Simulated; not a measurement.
# Ge$_{2}$Sb$_{2}$Te: computed properties

The calculation used DFT PBE, scalar-relativistic, plane waves, PAW.

Cutoff 420 eV; k points 6×6×6 on the computed 10-atom cell (Γ-centred); Gaussian smearing, width 0.10 eV; no spin polarisation.

The structure is relaxed at this level of theory with its symmetry kept, and needn't be the ground state of this composition.

Space group Cmc2_1 (No. 36). a = 12.291 Å, b = 7.330 Å, c = 7.004 Å, α = 90.00°, β = 90.00°, γ = 90.00°
| atom | site | symmetry | x | y | z |
| --- | --- | --- | --- | --- | --- |
| Ge | 8b | 1 | 0.8295 | 0.1463 | 0.7087 |
| Sb | 8b | 1 | 0.6375 | 0.2988 | 0.8274 |
| Te | 4a | m.. | 0.5000 | 0.8197 | 0.8616 |

Task: Formation energy from the elements' standard states (uncorrected)?

Result: +0.068 eV/atom.

Task: Kohn–Sham band gap?

Result: none (metal).

Task: Density of states at the Fermi level?

Result: 1.8 states/eV per cell.

Task: Orbital (Löwdin) character within 0.5 eV of the Fermi level?

Result: Sb 5p 42 %, Te 5p 23 %, Ge 4p 16 %, Ge 4s 11 %.

Task: Bader charge by site (e)?

Result: Ge (4 in the cell) 0.02, Sb (4 in the cell) 0.14, Te (2 in the cell) -0.32.

Spin-orbit coupling is left out, which matters for the bands of heavy elements.

The cell was found from a proposed guess, not taken from experiment. Löwdin shares on free-atom orbitals overweight diffuse shells.

Wall-clock times with 10 atoms in the input, where recorded: PBE cell relaxation (2 runs), 4.1 to 9 min each; PBE single point, 13 min. They ran on one thread of Intel Xeon Platinum 8488C (Sapphire Rapids). The times give a sense of scale, and aren't a controlled comparison. The hosts were shared, so the times are rough. The program was a development build.
